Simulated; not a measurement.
Equation of state of carbon, fcc

Computed with DFT, r2SCAN, plane waves (500 eV) with PAW, scalar-relativistic. (PAW data from PBE, frozen cores regenerated.)

The cell is scaled uniformly from the relaxed one, with fractional coordinates and shape fixed. Energies are extrapolated to zero smearing, pressures are those at the given smearing. Magnetic state: spin not included.

| V (Å³/atom) | E − E₀ (meV/atom) | P (GPa) |
| --- | --- | --- |
| 6.530 | 62.8 | 25.01 |
| 6.827 | 25.8 | 15.12 |
| 7.124 | 5.7 | 6.79 |
| 7.421 | -0.1 | -0.17 |
| 7.717 | 5.9 | -5.85 |
| 8.014 | 21.5 | -10.44 |
| 8.311 | 44.6 | -14.20 |

**Question.** Fit a third-order Birch-Murnaghan equation.

**Answer.** V₀ = 7.41 Å³/atom, B₀ = 157 GPa, B₀′ = 3.9.

Run times: 7 timed runs behind this (r2SCAN equation of state) took 2.3 to 5.3 s of wall time each (median 3.3 s), on one thread of Intel Xeon Platinum 8259CL (Skylake/Cascade Lake). Shared hosts; development build.
